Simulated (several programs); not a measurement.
What each method gives for SrTe (CsCl type)

SrTe in the CsCl structure, relaxed with r2SCAN in the unnamed code, was computed with several methods. The symmetry is Pm-3m (No. 221, cubic); a = 4.079 Å in the conventional setting, 33.93 Å³ an atom. Sr is surrounded by 8 Te at 3.53 Å; Te is surrounded by 8 Sr at 3.53 Å. No spin polarisation and no zero-point or thermal motion; the cell was built from a prototype and may be hypothetical.

```cif
data_structure
_symmetry_space_group_name_H-M 'Pm-3m'
_symmetry_Int_Tables_number 221
_cell_length_a 4.0790
_cell_length_b 4.0790
_cell_length_c 4.0790
_cell_angle_alpha 90.000
_cell_angle_beta 90.000
_cell_angle_gamma 90.000
_cell_volume 67.87
loop_
_atom_site_label
_atom_site_type_symbol
_atom_site_symmetry_multiplicity
_atom_site_Wyckoff_symbol
_atom_site_fract_x
_atom_site_fract_y
_atom_site_fract_z
_atom_site_occupancy
Sr1 Sr 1 a 0.00000 0.00000 0.00000 1
Te1 Te 1 b 0.50000 0.50000 0.50000 1
```

Gaps and times are for a single point on this cell; volume and bulk modulus come from each method's own relaxation or energy curve at fixed shape. Times are rough, from shared hosts (Arm Neoverse V2). A dagger marks a closed or tiny gap in a crystal that DFT finds insulating: a failure of the method or a wrong SCF state. PM6 (MOPAC), PM7 (MOPAC), GFN1-xTB (tblite), GFN2-xTB (tblite) treat a cluster of cells at its zone centre, which samples few k points: where these miss a band edge, the gap comes out too large for that reason alone. Gaps from k meshes are read at a limited set of points (mesh, symmetry points, PBE's band edges), so each method's own least gap may be somewhat smaller. xTB and the PM methods were fitted mostly to molecules, and can miss a solid's gap by electronvolts. Minimal bases can be far off for gaps. Times of the plane-wave ladder aren't listed, since it ran on unlike processors and cards. GLLB-SC's gap includes the derivative discontinuity. G0W0 is at finite bands, cutoff and mesh. d marks a direct gap, i an indirect one (no mark: not told apart), a dash a value that wasn't computed or didn't pass its checks.

```csv
method,kind,gap (eV),own volume (Å³/atom),bulk modulus (GPa),atoms computed,processor time
PM6 (MOPAC),semi-empirical,2.15,–,–,cluster,–
PM7 (MOPAC),semi-empirical,7.15,–,–,cluster,–
light PBE (260 eV and a coarse mesh),light plane-wave,0.24 d,–,–,2,0.77 s
GFN1-xTB (tblite),tight binding,1.03,–,–,cluster,–
GFN2-xTB (tblite),tight binding,0.03†,–,–,cluster,–
PBE,semilocal,0.47 d,34.13,36,2,–
PBE/SZV (CP2K),small basis,0.41 i,–,–,2,–
r2SCAN,semilocal,0.91 d,33.93,38,2,–
PBE/DZVP (CP2K),small basis,0.39 d,34.72,35,2,–
GLLB-SC (GPAW),model potential,1.72,–,–,2,–
PBE/single zeta (GPAW),small basis,0.48 d,–,–,2,–
G0W0@r2SCAN (140 eV screening cutoff),many-body,1.52,–,–,2,–
G0W0@PBE (210 eV screening cutoff),many-body,1.36,–,–,2,–
```

Against r2SCAN (0.91 eV) and with closed or daggered gaps left aside, the nearest gap at the points sampled is that of GFN1-xTB (tblite) (+0.12 eV) and the farthest that of PM7 (MOPAC) (+6.24 eV). r2SCAN is only a yardstick of convenience: semilocal gaps usually lie below measured ones, which GLLB-SC and hybrids aim to mend.

Volumes against r2SCAN's: PBE +0.6 %, PBE/DZVP (CP2K) +2.3 %.

Spin-orbit coupling is left out, which matters wherever the heavy atoms make up the band edges.
